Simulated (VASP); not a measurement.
Runs of VASP 6.6.1 on AlFe. The cell holds a slab with vacuum, 12 atoms: a = 2.868 Å, b = 4.056 Å, c = 24.141 Å, α = 90.00°, β = 90.00°, γ = 90.00°. The cell was built by a generator and needn't be a form met in nature.

| task | cell | k mesh | mesh quality | gap on the mesh (eV) | largest force (eV/Å) | work function (eV) |
| --- | --- | --- | --- | --- | --- | --- |
| work function | as given | 13 × 10 × 1 | not flagged | none | 0.01 | 4.68 |
| work function | as given | 5 × 3 × 1 | coarse | none | (a) | 4.58 |
| relaxation of the atoms | atoms relaxed | 13 × 10 × 1 | not flagged | none | 0.01 | - |
| work function | as given | 21 × 15 × 1 | not flagged | none | 0.02 | 4.68 |

Alike in all rows: level PBE; potentials or basis VASP PAW PBE potentials, release 64 (Fe, Al); no spin polarisation; cutoff (eV) 520; smearing methfessel-paxton 0.1 eV.

**Question.** Fill in the values left out.

**Answer.** (a) 0.10.

Caveats: some runs use coarse meshes.

A gap of «none» marks a metal or a gap under the smearing width.

Time and hardware: 4 timed runs behind this needed 64 s to 15 min of wall time each, on 4 MPI ranks of Intel Xeon Platinum 8488C (Sapphire Rapids). Of these: PBE relaxation, 15 min. Launch command: `mpirun -np 4 vasp_std > vasp.out`. The hosts were shared with other jobs.
